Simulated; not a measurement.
Computed with DFT PBE, scalar-relativistic, plane waves, PAW. The screen uses 420 eV, coarse Γ-centred meshes (up to 0.6 Å⁻¹ on the start cell), Gaussian smearing of 0.2 eV, tolerances of 0.08 eV/Å and 0.8 GPa and 16 steps at most, with the symmetry of each start kept. Magnetic atoms start with parallel moments. Energies are free energies per atom, good to about 0.1 eV/atom between metallic cells, end volumes are rough, and groups of ends are read at 0.1 Å.

Two trial cells of GaCo, not yet relaxed:

A.

```yaml
crystal:
  lattice:
    - [2.99111, 0.00000, 0.00000]
    - [-1.49555, 2.59038, 0.00000]
    - [0.00000, 0.00000, 4.71670]
  atoms:
    - { symbol: Ga, position: [0.33333, 0.66667, 0.00000] }
    - { symbol: Co, position: [0.66667, 0.33333, 0.50000] }
```

B.

```yaml
crystal:
  lattice:
    - [3.03670, 0.00000, 0.00000]
    - [-1.51835, 2.62986, 0.00000]
    - [0.00000, 0.00000, 2.94091]
  atoms:
    - { symbol: Ga, position: [0.00000, 0.00000, 0.50000] }
    - { symbol: Co, position: [0.66667, 0.33333, 0.00000] }
```

Question: Which is lower as given, and which after relaxing?

Answer: As given, B is lower by 0.29 eV/atom. Relaxed, both fall into the same structure. A goes from P-6m2 at 18.3 Å³/atom to P-6m2 at 12.7 Å³/atom and gains 0.62 eV/atom. B goes from P-6m2 at 11.7 Å³/atom to P-6m2 at 12.7 Å³/atom and gains 0.33 eV/atom. The closest pair in A goes from Ga–Co at 2.92 Å to Ga–Co at 2.48 Å. The closest pair in B goes from Ga–Co at 2.29 Å to Ga–Co at 2.48 Å. At the end, in A: Ga is surrounded by 6 Co at 2.48 Å and 6 Ga at 2.79 Å; Co has 6 Ga at 2.48 Å and 6 Co at 2.79 Å.

Other magnetic orders may lie lower.

Of two of the runs behind this (PBE cell relaxation; inputs of 2 atoms), the shorter needed 48 s of wall time and the longer 75 s, on one thread of Arm Neoverse V1. Launch command: `dft run input.yaml --threads 1 --pin off --max-ram 2560MiB --backend cpu --events-out ev --progress --plain --runs-dir out`. The hosts were shared with other jobs. The program was a development build.
